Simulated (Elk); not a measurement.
**Eigenvalues along a path: a virtual crystal with nuclear charges 28.43**

```
cell (Å)
  -1.4157 1.4157 1.4157
  1.4157 -1.4157 1.4157
  1.4157 1.4157 -1.4157
atom  nuclear charge  fractional position
  1  28.43  0.0000 0.0000 0.0000
```

This is a prototype cell at a chosen volume, and whether it is the ground state is a separate question.

All numbers are PBEsol results (scalar-relativistic) from Elk 11.2.3 (with local patches), with a Γ-centred 19×19×19 k mesh, Fermi–Dirac smearing of 0.082 eV, R·Kmax = 7.5, lmax = 8, sphere radii Z=28.43 2.20 bohr, no spin polarisation. Methods: all-electron APW+lo with Dirac cores.

Fractional nuclear charges stand for the mean of neighbouring elements (virtual-crystal approximation).

Spin polarisation is left out, though a magnetic state may lie lower. Elk's basis wasn't converged run by run.

Path points, in fractions of the reciprocal vectors: Γ (0.000, 0.000, 0.000), H (0.500, -0.500, 0.500), N (0.000, 0.000, 0.500), P (0.250, 0.250, 0.250). The distance column jumps between branches of the path. Levels in eV from the Fermi level; bands 4 to 10, counted from the lowest band of the run. The gap is zero.

```
# k(1/Å) point b4 b5 b6 b7 b8 b9 b10
0.000 Γ -8.79 -1.95 -1.95 -1.95 -0.75 -0.75 27.49
0.222 - -8.59 -1.95 -1.95 -1.91 -0.82 -0.72 25.45
0.444 - -8.01 -1.94 -1.94 -1.78 -1.02 -0.64 22.86
0.666 - -7.07 -1.91 -1.91 -1.58 -1.35 -0.53 20.67
0.888 - -5.88 -1.81 -1.81 -1.77 -1.32 -0.35 18.49
1.110 - -4.66 -2.24 -1.62 -1.62 -1.03 0.06 16.12
1.331 - -3.81 -2.72 -1.33 -1.33 -0.74 1.09 13.99
1.553 - -3.54 -3.15 -0.96 -0.96 -0.47 2.92 12.14
1.775 - -3.60 -3.49 -0.55 -0.55 -0.26 5.33 10.67
1.997 - -3.73 -3.70 -0.21 -0.21 -0.13 7.88 9.69
2.219 H -3.78 -3.78 -0.08 -0.08 -0.08 9.34 9.34
2.443 - -3.72 -3.71 -0.27 -0.22 -0.07 8.55 8.81
2.667 - -3.54 -3.52 -0.76 -0.59 -0.05 6.98 7.82
2.892 - -3.39 -3.19 -1.36 -1.02 -0.01 5.31 7.00
3.116 - -3.47 -2.70 -1.94 -1.20 0.04 3.73 6.46
3.340 - -3.81 -2.40 -2.06 -1.08 0.08 2.27 6.15
3.564 - -4.12 -2.70 -1.28 -0.88 0.11 0.99 6.01
3.788 N -4.24 -2.80 -0.78 -0.60 0.12 0.15 5.96
4.012 - -4.35 -2.76 -0.86 -0.62 -0.55 -0.01 7.22
4.237 - -4.86 -2.65 -1.67 -0.84 -0.65 -0.34 9.93
4.461 - -5.89 -2.48 -2.06 -0.91 -0.77 -0.67 13.26
4.685 - -7.05 -2.29 -2.05 -1.22 -0.93 -0.70 16.95
4.909 - -7.99 -2.11 -1.98 -1.60 -0.88 -0.73 20.89
5.133 - -8.59 -2.00 -1.95 -1.86 -0.79 -0.74 24.88
5.357 Γ -8.79 -1.95 -1.95 -1.95 -0.75 -0.75 27.49
5.583 - -8.59 -1.98 -1.98 -1.85 -0.76 -0.76 25.36
5.809 - -7.98 -2.09 -2.09 -1.54 -0.80 -0.80 22.11
6.036 - -7.01 -2.27 -2.27 -1.05 -0.81 -0.81 19.06
6.262 - -5.78 -2.49 -2.49 -0.77 -0.77 -0.37 16.31
6.488 - -4.47 -2.69 -2.69 -0.71 -0.71 0.57 13.88
6.714 - -3.39 -2.83 -2.83 -0.65 -0.65 1.93 11.76
6.940 - -2.88 -2.88 -2.81 -0.60 -0.60 3.93 9.95
7.166 - -2.84 -2.84 -2.73 -0.57 -0.57 6.48 8.45
7.279 P -2.80 -2.80 -2.80 -0.57 -0.57 7.81 7.81
7.392 - -2.90 -2.75 -2.75 -0.57 -0.57 7.27 7.27
7.618 - -3.11 -2.65 -2.65 -0.60 -0.60 6.45 6.45
7.844 - -3.16 -2.61 -2.61 -0.64 -0.64 6.04 6.04
8.070 - -2.94 -2.70 -2.70 -0.63 -0.63 6.04 6.04
8.296 - -2.93 -2.93 -2.44 -0.53 -0.53 6.42 6.42
8.523 - -3.24 -3.24 -1.74 -0.39 -0.39 7.10 7.10
8.749 - -3.52 -3.52 -0.96 -0.24 -0.24 7.99 7.99
8.975 - -3.71 -3.71 -0.33 -0.12 -0.12 8.89 8.89
9.201 H -3.78 -3.78 -0.08 -0.08 -0.08 9.34 9.34
11.123 P -2.80 -2.80 -2.80 -0.57 -0.57 7.81 7.81
11.234 - -2.86 -2.84 -2.70 -0.57 -0.57 6.83 7.57
11.455 - -3.13 -2.92 -2.39 -0.63 -0.58 5.01 6.81
11.677 - -3.57 -2.90 -1.91 -0.69 -0.59 3.38 6.32
11.899 - -3.97 -2.84 -1.24 -0.74 -0.59 1.94 6.07
12.121 - -4.21 -2.81 -0.78 -0.60 -0.38 0.69 5.97
12.232 N -4.24 -2.80 -0.78 -0.60 0.12 0.15 5.96
```

The Elk run behind this took 35 s of wall time on one thread of Arm Neoverse N1. The command was `OMP_NUM_THREADS=1 elk`. The host was shared with other jobs, which can slow a run.
